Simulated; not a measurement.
# Zn36HNO35 defect cell: single point

The task, for Zn36HNO35 defect cell: 5 runs in a chain (single point).

Method: DFT PBE, scalar-relativistic, plane waves, PAW.

### 1 The system as given

Symmetry: P3m1, No. 156, trigonal system. Conventional cell: a = 9.838 Å, b = 9.838 Å, c = 10.588 Å, α = 90.00°, β = 90.00°, γ = 120.00°. Around Zn (site symmetry m) lie 3 O at 1.98 to 2.06 Å and 1 N at 2.03 Å and 1 H at 2.03 Å. Zn (site symmetry m) is surrounded by 4 O at 2.00 to 2.01 Å. Zn (site symmetry m) has 4 O at 1.98 to 2.00 Å in its first shell of neighbours. Zn (site symmetry m) is surrounded by 4 O at 2.00 Å. Zn (site symmetry 3m) is surrounded by 4 O at 1.97 to 2.02 Å. Zn (site symmetry 3m) is surrounded by 3 O at 2.01 Å and 1 N at 2.06 Å. Only part of the 29 independent sites is listed.

Structure file:

```
CELL_PARAMETERS angstrom
9.83843 0.00000 0.00000
-4.91921 8.52033 0.00000
0.00000 0.00000 10.58753
ATOMIC_POSITIONS crystal
Zn 0.10551 0.22782 0.24302
Zn 0.11113 0.22221 0.75306
Zn 0.11040 0.55520 0.25140
Zn 0.11107 0.55554 0.74865
Zn 0.10551 0.87770 0.24302
Zn 0.11113 0.88892 0.75306
Zn 0.45564 0.22782 0.24302
Zn 0.44442 0.22221 0.75306
Zn 0.44448 0.55562 0.25012
Zn 0.44456 0.55579 0.74901
Zn 0.44448 0.88886 0.25012
Zn 0.44456 0.88877 0.74901
Zn 0.77813 0.22293 0.25140
Zn 0.77780 0.22226 0.74865
Zn 0.77813 0.55520 0.25140
Zn 0.77780 0.55554 0.74865
Zn 0.77771 0.88886 0.25012
Zn 0.77755 0.88877 0.74901
Zn 0.22222 0.11111 0.50525
Zn 0.22222 0.11111 0.01012
Zn 0.22177 0.44296 0.49997
Zn 0.22283 0.44584 0.99855
Zn 0.22177 0.77881 0.49997
Zn 0.22283 0.77698 0.99855
Zn 0.55452 0.11156 0.49997
Zn 0.55635 0.11051 0.99855
Zn 0.55452 0.44296 0.49997
Zn 0.55635 0.44584 0.99855
Zn 0.55556 0.77778 0.49898
Zn 0.55556 0.77778 0.00040
Zn 0.89037 0.11156 0.49997
Zn 0.88749 0.11051 0.99855
Zn 0.88889 0.44444 0.50004
Zn 0.88889 0.44444 0.99978
Zn 0.89037 0.77881 0.49997
Zn 0.88749 0.77698 0.99855
N 0.22222 0.11111 0.20423
O 0.22222 0.11111 0.69173
O 0.22332 0.44918 0.18746
O 0.22186 0.44345 0.68961
O 0.22332 0.77415 0.18746
O 0.22186 0.77841 0.68961
O 0.55919 0.11001 0.18746
O 0.55492 0.11148 0.68961
O 0.55919 0.44918 0.18746
O 0.55492 0.44345 0.68961
O 0.55556 0.77778 0.18923
O 0.55556 0.77778 0.68826
O 0.88416 0.11001 0.18746
O 0.88989 0.11148 0.68961
O 0.88889 0.44444 0.18921
O 0.88889 0.44444 0.68878
O 0.88416 0.77415 0.18746
O 0.88989 0.77841 0.68961
O 0.11123 0.22211 0.43776
O 0.11213 0.22121 0.94245
O 0.11135 0.55568 0.44021
O 0.11047 0.55523 0.93776
O 0.11123 0.88912 0.43776
O 0.11213 0.89092 0.94245
O 0.44421 0.22211 0.43776
O 0.44242 0.22121 0.94245
O 0.44427 0.55521 0.43923
O 0.44472 0.55610 0.93820
O 0.44427 0.88906 0.43923
O 0.44472 0.88862 0.93820
O 0.77766 0.22198 0.44021
O 0.77810 0.22287 0.93776
O 0.77766 0.55568 0.44021
O 0.77810 0.55523 0.93776
O 0.77812 0.88906 0.43923
O 0.77724 0.88862 0.93820
H 0.22222 0.11111 0.28292
```

### 2 Single point: Zn36HNO35 defect cell, no spin

File input.yaml:

```yaml
crystal:
  lattice:
    - [9.838428, 0.0, 0.0]
    - [-4.919214, 8.520329, 0.0]
    - [0.0, 0.0, 10.587528]
  atoms:
    - { symbol: Zn, position: [0.105515, 0.227818, 0.243022] }
    - { symbol: Zn, position: [0.111125, 0.222209, 0.753065] }
    - { symbol: Zn, position: [0.110401, 0.5552, 0.251402] }
    - { symbol: Zn, position: [0.111075, 0.555537, 0.748652] }
    - { symbol: Zn, position: [0.105515, 0.877697, 0.243022] }
    - { symbol: Zn, position: [0.111125, 0.888916, 0.753065] }
    - { symbol: Zn, position: [0.455636, 0.227818, 0.243022] }
    - { symbol: Zn, position: [0.444417, 0.222209, 0.753065] }
    - { symbol: Zn, position: [0.444477, 0.555621, 0.250124] }
    - { symbol: Zn, position: [0.444561, 0.555789, 0.749013] }
    - { symbol: Zn, position: [0.444477, 0.888856, 0.250124] }
    - { symbol: Zn, position: [0.444561, 0.888772, 0.749013] }
    - { symbol: Zn, position: [0.778133, 0.222933, 0.251402] }
    - { symbol: Zn, position: [0.777796, 0.222259, 0.748652] }
    - { symbol: Zn, position: [0.778133, 0.5552, 0.251402] }
    - { symbol: Zn, position: [0.777796, 0.555537, 0.748652] }
    - { symbol: Zn, position: [0.777712, 0.888856, 0.250124] }
    - { symbol: Zn, position: [0.777545, 0.888772, 0.749013] }
    - { symbol: Zn, position: [0.222222, 0.111111, 0.505253] }
    - { symbol: Zn, position: [0.222222, 0.111111, 0.010117] }
    - { symbol: Zn, position: [0.221775, 0.442965, 0.49997] }
    - { symbol: Zn, position: [0.222826, 0.445843, 0.998553] }
    - { symbol: Zn, position: [0.221775, 0.778811, 0.49997] }
    - { symbol: Zn, position: [0.222826, 0.776984, 0.998553] }
    - { symbol: Zn, position: [0.554523, 0.111558, 0.49997] }
    - { symbol: Zn, position: [0.55635, 0.110507, 0.998553] }
    - { symbol: Zn, position: [0.554523, 0.442965, 0.49997] }
    - { symbol: Zn, position: [0.55635, 0.445843, 0.998553] }
    - { symbol: Zn, position: [0.555556, 0.777778, 0.498982] }
    - { symbol: Zn, position: [0.555556, 0.777778, 0.000397] }
    - { symbol: Zn, position: [0.890369, 0.111558, 0.49997] }
    - { symbol: Zn, position: [0.887491, 0.110507, 0.998553] }
    - { symbol: Zn, position: [0.888889, 0.444444, 0.500038] }
    - { symbol: Zn, position: [0.888889, 0.444444, 0.99978] }
    - { symbol: Zn, position: [0.890369, 0.778811, 0.49997] }
    - { symbol: Zn, position: [0.887491, 0.776984, 0.998553] }
    - { symbol: "N", position: [0.222222, 0.111111, 0.20423315] }
    - { symbol: O, position: [0.222222, 0.111111, 0.69173] }
    - { symbol: O, position: [0.223322, 0.449176, 0.187462] }
    - { symbol: O, position: [0.221859, 0.443448, 0.689615] }
    - { symbol: O, position: [0.223322, 0.774146, 0.187462] }
    - { symbol: O, position: [0.221859, 0.778411, 0.689615] }
    - { symbol: O, position: [0.559188, 0.110011, 0.187462] }
    - { symbol: O, position: [0.554923, 0.111475, 0.689615] }
    - { symbol: O, position: [0.559188, 0.449176, 0.187462] }
    - { symbol: O, position: [0.554923, 0.443448, 0.689615] }
    - { symbol: O, position: [0.555556, 0.777778, 0.189231] }
    - { symbol: O, position: [0.555556, 0.777778, 0.688263] }
    - { symbol: O, position: [0.884157, 0.110011, 0.187462] }
    - { symbol: O, position: [0.889885, 0.111475, 0.689615] }
    - { symbol: O, position: [0.888889, 0.444444, 0.189205] }
    - { symbol: O, position: [0.888889, 0.444444, 0.68878] }
    - { symbol: O, position: [0.884157, 0.774146, 0.187462] }
    - { symbol: O, position: [0.889885, 0.778411, 0.689615] }
    - { symbol: O, position: [0.111226, 0.222107, 0.437764] }
    - { symbol: O, position: [0.112125, 0.221208, 0.94245] }
    - { symbol: O, position: [0.111355, 0.555677, 0.440207] }
    - { symbol: O, position: [0.110467, 0.555233, 0.937758] }
    - { symbol: O, position: [0.111226, 0.88912, 0.437764] }
    - { symbol: O, position: [0.112125, 0.890917, 0.94245] }
    - { symbol: O, position: [0.444214, 0.222107, 0.437764] }
    - { symbol: O, position: [0.442417, 0.221208, 0.94245] }
    - { symbol: O, position: [0.444271, 0.555208, 0.439232] }
    - { symbol: O, position: [0.444715, 0.556097, 0.938205] }
    - { symbol: O, position: [0.444271, 0.889063, 0.439232] }
    - { symbol: O, position: [0.444715, 0.888618, 0.938205] }
    - { symbol: O, position: [0.777656, 0.221978, 0.440207] }
    - { symbol: O, position: [0.7781, 0.222867, 0.937758] }
    - { symbol: O, position: [0.777656, 0.555677, 0.440207] }
    - { symbol: O, position: [0.7781, 0.555233, 0.937758] }
    - { symbol: O, position: [0.778125, 0.889063, 0.439232] }
    - { symbol: O, position: [0.777236, 0.888618, 0.938205] }
    - { symbol: H, position: [0.222222, 0.111111, 0.2829249992] }
scf:
  occupations: { method: gaussian, width: 0.02 }
output:
  forces: true
  stress: false
  eigenvalues: true
hamiltonian:
  xc: pbe
kpoints:
  mp_grid: { grid: [1, 1, 1] }
```

Launch:

```console
> dft run input.yaml --threads 4 --pin off --max-ram 12288MiB --backend cpu --events-out ev --progress --plain --runs-dir out
```

Standard output, cut to the lines that bear on the results:

```text
Warning: the atoms were moved onto the symmetric positions of the space group found under crystal.symmetry.tolerance 1.0e-5 (fractional; no operation is sought that the atoms, as they stand in a round, miss by more than twice it, and no atom is moved by as much as it), and the run uses [...]
Warning: RAYON_NUM_THREADS=4 ignored (pool sized by the plan → 4); use --threads N
[...]
Pseudopotentials: kind: paw
Pseudopotential: Zn, paw, valence charge 12, recommended cutoff 420 eV (normal), Zn.paw
Pseudopotential: N, paw, valence charge 5, recommended cutoff 420 eV (normal), N.paw
Pseudopotential: O, paw, valence charge 6, recommended cutoff 420 eV (normal), O.paw
Pseudopotential: H, paw, valence charge 1, recommended cutoff 420 eV (normal), H.paw
Functional definition: PBE
[...]
Crystal: 73 atoms, lattice volume = 887.517 Å³
Basis set: ecut = 420 eV, 17351 PW (Γ), exchange–correlation on 144×144×144 points (8 copies of the dense FFT grid, shifted against one another)
Bands: 397, of which v1, the nominal top of the filled ones, is band 324 counted from 1 (323 counted from 0)
Symmetry: 6 space group operations
Space group: P3m1 (ITA 156), of the structure as read, at distance tolerance 9.6e-5 Å
k-points: 1
[...]
SCF iter   1: F=—  HF=-139754.676777 eV  |F-HF|=—  |Δ(HF+E_count)|=         —  Δρ=3.50e-3  dr2=9.92e-2  ethr=1.77e-3  ⟨swp⟩=5.0  Hψ=1585  notcnv=0
[...]
SCF iter  10: F=-139754.657361 eV  HF=-139754.657361 eV  |F-HF|=5.41e-9  |Δ(HF+E_count)|=   8.11e-8  Δρ=1.58e-6  dr2=2.33e-8  ethr=1.54e-11  ⟨swp⟩=10.0  Hψ=1703  notcnv=0
[...]
SCF converged after 10 iterations
Free energy (F): -139754.657361 eV
[...]
E sigma→0 (E₀):  -139754.657361 eV
Fermi energy:    7.213404 eV
[...]
--- Forces (eV/Å), atoms counted from 1 ---
  atom   1  Zn    -0.11785508     0.06804366     0.01799380
  atom   2  Zn     0.00507455    -0.00292979     0.00102301
  atom   3  Zn    -0.00249473    -0.00144033     0.00719240
  atom   4  Zn    -0.00009240    -0.00005335    -0.00166183
  atom   5  Zn    -0.00000000    -0.13608733     0.01799380
  atom   6  Zn     0.00000000     0.00585958     0.00102301
  atom   7  Zn     0.11785508     0.06804366     0.01799380
  atom   8  Zn    -0.00507455    -0.00292979     0.00102301
[...]
--- Band table (eV) ---
[...]
```

It took 21 s on 4 threads of Arm Neoverse N1, shared host; peak memory 1.3 GiB.

### 3 Single point

Changes to input.yaml since step 2:

```diff
@@ -42,3 +42,3 @@
     - { symbol: Zn, position: [0.887491, 0.776984, 0.998553] }
-    - { symbol: "N", position: [0.222222, 0.111111, 0.20423315] }
+    - { symbol: "N", position: [0.222222, 0.111111, 0.203599075] }
     - { symbol: O, position: [0.222222, 0.111111, 0.69173] }
@@ -78,3 +78,3 @@
     - { symbol: O, position: [0.777236, 0.888618, 0.938205] }
-    - { symbol: H, position: [0.222222, 0.111111, 0.2829249992] }
+    - { symbol: H, position: [0.222222, 0.111111, 0.2917359996] }
 scf:
```

Launch:

```console
> dft run input.yaml --threads 4 --pin off --max-ram 12288MiB --backend cpu --events-out ev --progress --plain --runs-dir out
```

Standard output, cut to the lines that bear on the results:

```text
Warning: the atoms were moved onto the symmetric positions of the space group found under crystal.symmetry.tolerance 1.0e-5 (fractional; no operation is sought that the atoms, as they stand in a round, miss by more than twice it, and no atom is moved by as much as it), and the run uses [...]
Warning: RAYON_NUM_THREADS=4 ignored (pool sized by the plan → 4); use --threads N
[...]
[... 6 set-up lines as earlier in the session ...]
[...]
Crystal: 73 atoms, lattice volume = 887.517 Å³
Basis set: ecut = 420 eV, 17351 PW (Γ), exchange–correlation on 144×144×144 points (8 copies of the dense FFT grid, shifted against one another)
Bands: 397, of which v1, the nominal top of the filled ones, is band 324 counted from 1 (323 counted from 0)
[... 2 set-up lines as earlier in the session ...]
k-points: 1
[...]
SCF iter   1: F=—  HF=-139755.625063 eV  |F-HF|=—  |Δ(HF+E_count)|=         —  Δρ=3.40e-3  dr2=9.13e-2  ethr=1.77e-3  ⟨swp⟩=5.0  Hψ=1585  notcnv=0
[...]
SCF iter  10: F=-139755.609709 eV  HF=-139755.609709 eV  |F-HF|=4.83e-9  |Δ(HF+E_count)|=   7.03e-8  Δρ=1.45e-6  dr2=1.94e-8  ethr=1.54e-11  ⟨swp⟩=9.0  Hψ=1700  notcnv=0
[...]
SCF converged after 10 iterations
Free energy (F): -139755.609709 eV
[...]
E sigma→0 (E₀):  -139755.609709 eV
Fermi energy:    7.217933 eV
[...]
--- Forces (eV/Å), atoms counted from 1 ---
  atom   1  Zn    -0.06960508     0.04018651     0.00870519
  atom   2  Zn     0.00312567    -0.00180461     0.00022699
  atom   3  Zn    -0.00146936    -0.00084833     0.00396616
  atom   4  Zn    -0.00002036    -0.00001175    -0.00098918
  atom   5  Zn    -0.00000000    -0.08037302     0.00870519
  atom   6  Zn     0.00000000     0.00360921     0.00022699
  atom   7  Zn     0.06960508     0.04018651     0.00870519
  atom   8  Zn    -0.00312567    -0.00180461     0.00022699
[...]
--- Band table (eV) ---
[...]
```

Run time: 21 s. Hardware: 4 threads of Arm Neoverse N1, shared host; peak memory 1.3 GiB.

### 4 Single point

Changes to input.yaml since step 3:

```diff
@@ -42,3 +42,3 @@
     - { symbol: Zn, position: [0.887491, 0.776984, 0.998553] }
-    - { symbol: "N", position: [0.222222, 0.111111, 0.203599075] }
+    - { symbol: "N", position: [0.222222, 0.111111, 0.202330925] }
     - { symbol: O, position: [0.222222, 0.111111, 0.69173] }
@@ -78,3 +78,3 @@
     - { symbol: O, position: [0.777236, 0.888618, 0.938205] }
-    - { symbol: H, position: [0.222222, 0.111111, 0.2917359996] }
+    - { symbol: H, position: [0.222222, 0.111111, 0.3093580004] }
 scf:
```

Launch:

```console
> dft run input.yaml --threads 4 --pin off --max-ram 12288MiB --backend cpu --events-out ev --progress --plain --runs-dir out
```

Standard output, cut to the lines that bear on the results:

```text
[...]
SCF converged after 10 iterations
Free energy (F): -139755.694187 eV
[...]
E sigma→0 (E₀):  -139755.694187 eV
Fermi energy:    7.228595 eV
[...]
--- Forces (eV/Å), atoms counted from 1 ---
  atom   1  Zn     0.08766320    -0.05061237    -0.00784179
  atom   2  Zn    -0.00371291     0.00214365     0.00139078
  atom   3  Zn     0.00222811     0.00128640    -0.00655807
  atom   4  Zn    -0.00043478    -0.00025102     0.00210894
  atom   5  Zn     0.00000000     0.10122474    -0.00784179
  atom   6  Zn     0.00000000    -0.00428730     0.00139078
  atom   7  Zn    -0.08766320    -0.05061237    -0.00784179
  atom   8  Zn     0.00371291     0.00214365     0.00139078
[...]
--- Band table (eV) ---
[...]
```

Wall time 22 s (4 threads of Arm Neoverse N1, shared host); peak memory 1.3 GiB.

### 5 Single point

Changes to input.yaml since step 4:

```diff
@@ -42,3 +42,3 @@
     - { symbol: Zn, position: [0.887491, 0.776984, 0.998553] }
-    - { symbol: "N", position: [0.222222, 0.111111, 0.202330925] }
+    - { symbol: "N", position: [0.222222, 0.111111, 0.20169685] }
     - { symbol: O, position: [0.222222, 0.111111, 0.69173] }
@@ -78,3 +78,3 @@
     - { symbol: O, position: [0.777236, 0.888618, 0.938205] }
-    - { symbol: H, position: [0.222222, 0.111111, 0.3093580004] }
+    - { symbol: H, position: [0.222222, 0.111111, 0.3181690008] }
 scf:
```

Launch:

```console
> dft run input.yaml --threads 4 --pin off --max-ram 12288MiB --backend cpu --events-out ev --progress --plain --runs-dir out
```

Standard output, cut to the lines that bear on the results:

```text
Warning: the atoms were moved onto the symmetric positions of the space group found under crystal.symmetry.tolerance 1.0e-5 (fractional; no operation is sought that the atoms, as they stand in a round, miss by more than twice it, and no atom is moved by as much as it), and the run uses [...]
Warning: RAYON_NUM_THREADS=4 ignored (pool sized by the plan → 4); use --threads N
[...]
[... 6 set-up lines as earlier in the session ...]
[...]
Crystal: 73 atoms, lattice volume = 887.517 Å³
Basis set: ecut = 420 eV, 17351 PW (Γ), exchange–correlation on 144×144×144 points (8 copies of the dense FFT grid, shifted against one another)
Bands: 397, of which v1, the nominal top of the filled ones, is band 324 counted from 1 (323 counted from 0)
[... 2 set-up lines as earlier in the session ...]
k-points: 1
[...]
SCF iter   1: F=—  HF=-139755.381345 eV  |F-HF|=—  |Δ(HF+E_count)|=         —  Δρ=3.47e-3  dr2=9.18e-2  ethr=1.77e-3  ⟨swp⟩=5.0  Hψ=1585  notcnv=0
[...]
SCF iter  10: F=-139755.366514 eV  HF=-139755.366514 eV  |F-HF|=3.03e-9  |Δ(HF+E_count)|=   1.86e-8  Δρ=1.40e-6  dr2=1.37e-8  ethr=1.54e-11  ⟨swp⟩=8.0  Hψ=2035  notcnv=0
[...]
SCF converged after 10 iterations
Free energy (F): -139755.366514 eV
[...]
E sigma→0 (E₀):  -139755.366514 eV
Fermi energy:    7.235452 eV
[...]
--- Forces (eV/Å), atoms counted from 1 ---
  atom   1  Zn     0.18889087    -0.10905620    -0.01829036
  atom   2  Zn    -0.00932217     0.00538216     0.00490224
  atom   3  Zn     0.00500279     0.00288836    -0.01436099
  atom   4  Zn    -0.00101308    -0.00058490     0.00495357
  atom   5  Zn     0.00000000     0.21811239    -0.01829036
  atom   6  Zn     0.00000000    -0.01076432     0.00490224
  atom   7  Zn    -0.18889087    -0.10905620    -0.01829036
  atom   8  Zn     0.00932217     0.00538216     0.00490224
[...]
--- Band table (eV) ---
[...]
```

It took 22 s on 4 threads of Arm Neoverse N1, shared host; peak memory 1.3 GiB.

### 6 Single point

Changes to input.yaml since step 5:

```diff
@@ -42,3 +42,3 @@
     - { symbol: Zn, position: [0.887491, 0.776984, 0.998553] }
-    - { symbol: "N", position: [0.222222, 0.111111, 0.20169685] }
+    - { symbol: "N", position: [0.222222, 0.111111, 0.201062775] }
     - { symbol: O, position: [0.222222, 0.111111, 0.69173] }
@@ -78,3 +78,3 @@
     - { symbol: O, position: [0.777236, 0.888618, 0.938205] }
-    - { symbol: H, position: [0.222222, 0.111111, 0.3181690008] }
+    - { symbol: H, position: [0.222222, 0.111111, 0.3269800012] }
 scf:
```

Launch:

```console
> dft run input.yaml --threads 4 --pin off --max-ram 12288MiB --backend cpu --events-out ev --progress --plain --runs-dir out
```

Standard output, cut to the lines that bear on the results:

```text
Warning: the atoms were moved onto the symmetric positions of the space group found under crystal.symmetry.tolerance 1.0e-5 (fractional; no operation is sought that the atoms, as they stand in a round, miss by more than twice it, and no atom is moved by as much as it), and the run uses [...]
Warning: RAYON_NUM_THREADS=4 ignored (pool sized by the plan → 4); use --threads N
[...]
[... 6 set-up lines as earlier in the session ...]
[...]
Crystal: 73 atoms, lattice volume = 887.517 Å³
Basis set: ecut = 420 eV, 17351 PW (Γ), exchange–correlation on 144×144×144 points (8 copies of the dense FFT grid, shifted against one another)
Bands: 397, of which v1, the nominal top of the filled ones, is band 324 counted from 1 (323 counted from 0)
[... 2 set-up lines as earlier in the session ...]
k-points: 1
[...]
SCF iter   1: F=—  HF=-139754.982432 eV  |F-HF|=—  |Δ(HF+E_count)|=         —  Δρ=3.59e-3  dr2=9.74e-2  ethr=1.77e-3  ⟨swp⟩=5.0  Hψ=1585  notcnv=0
[...]
SCF iter  10: F=-139754.966320 eV  HF=-139754.966320 eV  |F-HF|=4.74e-9  |Δ(HF+E_count)|=   5.18e-8  Δρ=1.58e-6  dr2=1.90e-8  ethr=1.54e-11  ⟨swp⟩=8.0  Hψ=1988  notcnv=0
[...]
SCF converged after 10 iterations
Free energy (F): -139754.966320 eV
[...]
E sigma→0 (E₀):  -139754.966320 eV
Fermi energy:    7.244152 eV
[...]
--- Forces (eV/Å), atoms counted from 1 ---
  atom   1  Zn     0.30036101    -0.17341351    -0.03330780
  atom   2  Zn    -0.01697253     0.00979910     0.01162785
  atom   3  Zn     0.00843544     0.00487020    -0.02414500
  atom   4  Zn    -0.00190219    -0.00109823     0.00894218
  atom   5  Zn     0.00000000     0.34682702    -0.03330780
  atom   6  Zn     0.00000000    -0.01959819     0.01162785
  atom   7  Zn    -0.30036101    -0.17341351    -0.03330780
  atom   8  Zn     0.01697253     0.00979910     0.01162785
[...]
--- Band table (eV) ---
[...]
```

Run time: 22 s. Hardware: 4 threads of Arm Neoverse N1, shared host; peak memory 1.3 GiB.

### 7 Summary of results

| step | energy above the lowest (eV) | gap on the mesh (eV) | time |
| --- | --- | --- | --- |
| 2 | 1.037 | 0.67 | 21 s |
| 3 | 0.084 | 0.66 | 21 s |
| 4 | 0.000 | 0.62 | 22 s |
| 5 | 0.328 | 0.59 | 22 s |
| 6 | 0.728 | 0.56 | 22 s |

What this shows: The values hold for the settings typed; their convergence was not tested in this session.

The gaps are Kohn-Sham values of a semilocal functional, not quasiparticle or optical gaps. Such gaps usually fall short of the measured ones.
